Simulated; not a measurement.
input.yaml

```yaml
crystal:
  lattice:
    - [2.5368399875, 0.0, 0.0]
    - [-1.2684199937, 2.1969678745, 0.0]
    - [0.0, 0.0, 4.0867300267]
  atoms:
    - { symbol: Co, position: [0.3333333333, 0.6666666667, 0.25] }
    - { symbol: Co, position: [0.6666666667, 0.3333333333, 0.75] }
hamiltonian:
  xc: revpbe
  pseudopotentials:
    kind: paw
    paw:
      Co: "pseudopotentials/Co.paw"
basis:
  ecutwfc: 420
  fft_grid_basis: typed
kpoints:
  mp_grid: { grid: [24, 24, 13], shift: [0, 0, 0] }
magnetization:
  spin_polarized: false
scf:
  occupations: { method: fermi_dirac, width: 0.1 }
output:
  stress: true
```

and its output:

```
Engine: dft, x86_64-unknown-linux-gnu
Pseudopotentials: kind: paw
Pseudopotential: Co, paw, valence charge 17, recommended cutoff 420 eV (normal) 
Functional definition: revPBE
  parameter kappa = 1.245
  parameter beta = 0.06672455060314922
  exchange = pbe_x(kappa = kappa, mu = beta*pi^2/3)
  correlation = pbe_c(beta = beta)
Crystal: 2 atoms, lattice volume = 22.777 Å³
Basis set: ecut = 420 eV, 451 PW (Γ)
Bands: 21, of which v1, the nominal top of the filled ones, is band 17 counted from 1 (16 counted from 0)
Symmetry: 24 space group operations
Space group: P63/mmc (ITA 194), of the structure as read, at distance tolerance 2.8e-5 Å
k-points: 427 of 7488
Non-local potential: Co, projectors of the file, l = 0: 3, l = 1: 2, l = 2: 3, l = 3: 1
PAW form: soft (Blöchl's): semilocal exchange-correlation on the pseudo side does not see the compensation charge
PAW frozen core: Co, regenerated for the run's functional, and the local potential with it (the file was generated under x = pbe(κ = 0.804, μ = 0.2195149727645171), c = pbe(β = 0.06672455060314922))
PAW one-centre angular grid: Co, 590 points (default); XC on 64 Gauss nodes
Initial density: superposition of atomic densities (neutral atoms: chi_scale 0, normalization atom), corrected by the library's trained network
Initial wavefunctions: pseudopotential atomic-orbital guess
Functional: x = revpbe(κ = 1.245, μ = 0.2195149727645171), c = pbe(β = 0.06672455060314922)
SCF iter   1: F=—  HF=-10258.780934 eV  |F-HF|=—  |Δ(HF+E_count)|=         —  Δρ=5.75e-3  dr2=2.59e-3  ethr=1.77e-3  ⟨swp⟩=4.3  Hψ=32835  notcnv=0
SCF iter   2: F=—  HF=-10258.781930 eV  |F-HF|=—  |Δ(HF+E_count)|=   9.96e-4  Δρ=2.49e-3  dr2=3.96e-4  ethr=7.62e-6  ⟨swp⟩=2.2  Hψ=19261  notcnv=0
SCF iter   3: F=—  HF=-10258.782273 eV  |F-HF|=—  |Δ(HF+E_count)|=   3.43e-4  Δρ=6.36e-4  dr2=2.84e-5  ethr=1.17e-6  ⟨swp⟩=2.5  Hψ=12298  notcnv=0
SCF iter   4: F=—  HF=-10258.782289 eV  |F-HF|=—  |Δ(HF+E_count)|=   1.61e-5  Δρ=1.67e-4  dr2=1.45e-6  ethr=8.36e-8  ⟨swp⟩=2.2  Hψ=13210  notcnv=0
iter 5 did not close the SCF: its close was put off for the readings that it lacked (scf_convergence_deferred on its scf_iter line)
SCF iter   5: F=-10258.782289 eV  HF=-10258.782289 eV  |F-HF|=4.65e-8  |Δ(HF+E_count)|=   4.44e-7  Δρ=3.39e-5  dr2=8.54e-8  ethr=4.26e-9  ⟨swp⟩=1.8  Hψ=13869  notcnv=0
SCF iter   6: F=-10258.782289 eV  HF=-10258.782289 eV  |F-HF|=1.04e-9  |Δ(HF+E_count)|=   6.55e-8  Δρ=6.53e-6  dr2=3.66e-9  ethr=2.51e-10  ⟨swp⟩=2.5  Hψ=32366  notcnv=0
SCF 1 converged in 6 iterations: F = -10258.782289 eV  dr2 = 3.66e-9
SCF converged after 6 iterations
Free energy (F): -10258.782289 eV
Harris-Foulkes:  -10258.782289 eV  (|F-HF|=1.04e-9)
Internal energy: -10258.581952 eV  (E = F + TS)
E sigma→0 (E₀):  -10258.682120 eV
Entropy (-TS):   -0.200337 eV (-100.169 meV/atom)
Fermi energy:    17.604303 eV
--- Per-component energies (eV) ---
  E_band       = -519.929720
  E_kinetic    = 904.846119
  E_local      = -5801.211391  (includes V_loc(G=0)·N_el)
  E_nonlocal   = 905.734538
  E_hartree    = 2426.745023
  E_xc         = -317.245332
  E_vxc        = -408.861093  (∫ρ·V_xc dr)
  E_paw        = -3035.383210  (= ΣΔE_a)
  E_vpaw       = -973.933133  (= ΣTr[D̂ρ^β])
  E_aug_tail   = 0.000198  (compensation charges beyond the density's cutoff)
  E_ewald      = -5342.001989
  E_core_change = -0.065908  (= ΣΔE_core)
  E_smearing   = -0.200337  (= −TS)
  E_closure    = 0.000000  (closes the sum)
  Σ components = -10258.782289   (vs F -10258.782289, Δ=0.00e0)
--- Stress (GPa, compression-positive) ---
      -14.975558       0.000000       0.000000
        0.000000     -14.975558       0.000000
        0.000000       0.000000     -15.343376
  P = ⅓ Tr σ = -15.0982 GPa (-150.982 kbar)
```

The revPBE equation of state behind this (2 atoms in its input) took 11 s (wall time) on one thread (processor not recorded). The program was a development build.
